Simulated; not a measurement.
## Is this OsO2 structure stable?

The cell was found from a structure generator's guess, not taken from experiment.

Level of theory: DFT PBE, scalar-relativistic, plane waves, PAW. Plane waves to 420 eV, a 12×12×16 mesh through Γ for the 3-atom cell and 0.10 eV Gaussian smearing; no spin polarisation.

```
Os O
1.0
     3.71913    0.00000    0.00000
     0.00000    3.71913    0.00000
     0.00000    0.00000    2.87617
Os O
1 2
Direct
  0.00000 0.00000 0.00000
  0.50000 0.00000 0.00000
  0.00000 0.50000 0.00000
```

The zero of energy is the elements' standard structures at the same level (O₂ as a molecule); no fitted shifts are applied.

Q: These tests were run: energy against the elements; phonons at Γ; elastic tensor. What do they show?

A:

| test | result |
| --- | --- |
| energy against the elements | −0.88 eV/atom |
| phonons at Γ | lowest optical mode 378 cm⁻¹ |
| elastic tensor | least eigenvalue 28 GPa |

It fails none of these tests. Whether a mixture of other phases lies lower isn't tested here. Phonons away from Γ weren't computed.

Spin–orbit coupling, which can matter for Os, is left out. The run for the phonons used a 12×12×16 k mesh and Fermi–Dirac smearing of 0.15 eV. The run for the elastic tensor used a 12×12×16 k mesh and Fermi–Dirac smearing of 0.15 eV.

Wall time of the runs, where recorded: PBE single point (3 atoms), 5 s; PBE cell relaxation (3 runs, 3 atoms), 31 to 96 s each; PBE elastic-constant run (3 atoms), 2.7 min; PBE phonon run, 2.8 min. They ran on one thread of Arm Neoverse V1. This isn't a like-for-like benchmark. The hosts were shared, so the times are rough. The program was a development build.
